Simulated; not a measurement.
MnSe: the change of energy less free atoms and pressure with volume scale

Periodic Kohn-Sham DFT of a crystal at fixed atoms, scaled to volume_scale times the given cell; pressure positive in compression, energy less spherical unpolarised free atoms, largest_vzz the field gradient of largest size among the nuclei. The results are calculated, by an electronic-structure code.

The cell before it is scaled or strained (space group Fm-3m, No. 225):
```
cell vectors (Å)
   0.0000     2.6897     2.6897
   2.6897     0.0000     2.6897
   2.6897     2.6897     0.0000
atoms (fractions of the cell vectors)
Mn  0.00000  0.00000  0.00000
Se  0.50000  0.50000  0.50000
```

Settings of every row: method all-electron LAPW; functional PBE; relativity scalar; k mesh 15x15x15; filling fermi-dirac; smearing width 0.05 eV; basis error target 0.25 meV/atom; nucleus gaussian.

Atom:
```
element  start moment (bohr magneton)
     Mn                             4
     Se                             0
```

Limits: the cell comes from a prototype or a list of computed structures and needn't be the stable phase; with one magnetic atom in the cell only parallel moments are possible.

```
row  volume scale  V (Å³/atom)  energy less free atoms (eV/atom)  pressure (GPa)  cell moment (bohr magneton)
  1        0.9405       18.301                           -6.7572           3.812                        4.451
  2          0.98       19.069                           -6.7688           1.133                         4.55
  3             1       19.458                                 ?               ?                            ?
  4          1.02       19.848                            -6.769          -0.916                        4.657
  5          1.06       20.626                           -6.7606           -2.52                        4.764
```

Question: what energy less free atoms and pressure should row 3 give?

Worked fit of energy less free atoms. Take u = (V_r/V)^(2/3) − 1 with V_r = 19.459 Å³ an atom, which is twice the finite (Eulerian) strain; such expansions in the strain, on which the Birch-Murnaghan equation of state is built, carry the rest volume and the bulk modulus. The shown rows have u = 0.04175, 0.01359, -0.01311, -0.03808. Least squares give energy less free atoms = −6.77016 + 0.0155 × u + 7.04 × u² eV/atom; a straight line predicts inner rows, each left out in turn, worse (root mean square 0.0071 against 0.00034 eV/atom). The rows lie off it by 0.0000, -0.0002, 0.0002, -0.0001. The withheld row has u = 3e-05, so the fit gives −6.77016 + 0.0155 × (3e-05) + 7.04 × (3e-05)² = -6.7702 eV/atom.

The calculation gave -6.7701 eV/atom. The fit lies 0.0001 eV/atom (0.78 % of the column's range) below it, one unit of the last digit.

Worked fit of pressure. Take u = (V_r/V)^(2/3) − 1 with V_r = 19.459 Å³ an atom, which is twice the finite (Eulerian) strain; such expansions in the strain, on which the Birch-Murnaghan equation of state is built, carry the rest volume and the bulk modulus. The shown rows have u = 0.04175, 0.01359, -0.01311, -0.03808. Least squares give pressure = 0.0371 + 78.081 × u + 292.01 × u² GPa; a straight line predicts inner rows, each left out in turn, worse (root mean square 0.3 against 0.044 GPa). The rows lie off it by 0.006, -0.019, 0.020, -0.007 (root mean square 0.015 GPa). The pressure vanishes at u = -0.0005, or V = 19.47 Å³ an atom, and there the bulk modulus at fixed shape and fractions is B = −V dP/dV = (2/3)(1 + u) dP/du = 51.8 GPa. The withheld row has u = 3e-05, so the fit gives 0.0371 + 78.081 × (3e-05) + 292.01 × (3e-05)² = 0.039 GPa.

The calculation gave 0.023 GPa. The fit lies 0.016 GPa (70 % of the value, 0.25 % of the column's range) above it; its largest miss of a shown row is 0.020 GPa.

The other values of row 3: cell moment 4.602 bohr magneton.

Cost: 5 timed runs behind this (inputs of 2 atoms) took 37 to 47 s of wall time each (median 40 s), on one thread (processor not recorded). The program was a development build.
